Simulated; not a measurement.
Level of theory: DFT PBE, scalar-relativistic, plane waves, PAW. All cells share a 420 eV cutoff and Γ-centred k meshes spaced about 0.3 Å⁻¹ or finer (0.25 for metals, 2π included). No spin polarisation.

All energies are static (0 K, no zero-point motion).

Two forms of Zr4GeIr2 were relaxed alike.

A.

```
Zr Ge Ir
1.0
     4.46526    0.00000    0.00000
     0.00000    4.46526    0.00000
     0.00000    0.00000    7.10411
Zr Ge Ir
4 1 2
Direct
  0.00000 0.50000 0.26412
  0.50000 0.00000 0.73588
  0.00000 0.50000 0.73588
  0.50000 0.00000 0.26412
  0.50000 0.50000 0.00000
  0.00000 0.00000 0.00000
  0.50000 0.50000 0.50000
```

B.

```
Zr Ge Ir
1.0
     6.93780    0.00000    0.00000
     0.00000    6.93780    0.00000
     0.00000    0.00000    3.01032
Zr Ge Ir
4 1 2
Direct
  0.73390 0.73390 0.00000
  0.26610 0.26610 0.00000
  0.73390 0.26610 0.00000
  0.26610 0.73390 0.00000
  0.00000 0.00000 0.00000
  0.00000 0.50000 0.50000
  0.50000 0.00000 0.50000
```

Question: Which form is favoured at zero pressure, and by what margin per atom?

Answer: A is lower, by 200 meV/atom. A has space group P4/mmm (No. 123), 20.2 Å³/atom and no gap on its mesh; B has space group P4/mmm (No. 123), 20.7 Å³/atom and no gap. Counting Ir or Zr atoms around Ge (for each partner element, those within 1.25 times its shortest distance or 1.15 times the sum of covalent radii, where it is the nearest in units of that sum or under 1.3; a plus sign parts groups by distance over the sum of covalent radii), A has Ge 8+6 and B has Ge 4. Both come from trial cells of a structure search, whose lowest cell (Pm, 20.9 Å³/atom) lies 107 meV/atom below the lower of the two.

These runs have no spin–orbit coupling, which can matter for Ir. Trial moments fell under 0.15 μB along the way in P4/mmm; another start might hold them. With atoms moved at random, A (by 107 meV/atom) fell into a lower structure. B had no clear such test and can be a saddle point. Some structure types and database cells were kept out of the candidates from the start, so a known form may be missing.

Wall-clock times, where recorded: PBE single point (2 runs, 7 atoms), 47 to 59 s each on one thread; PBE cell relaxation (3 runs, 7 atoms), 2.5 to 6.4 min each on one thread; PBE phonon run, 18 min on 3 threads. They ran on Intel Xeon at 2.7 GHz. Launch command of the longest: `dft run input.yaml --threads 3 --pin off --max-ram 7680MiB --backend cpu --events-out ev --progress --plain --runs-dir out`. Each time covers all that its run computed. The hosts were shared, and the program was a development build.
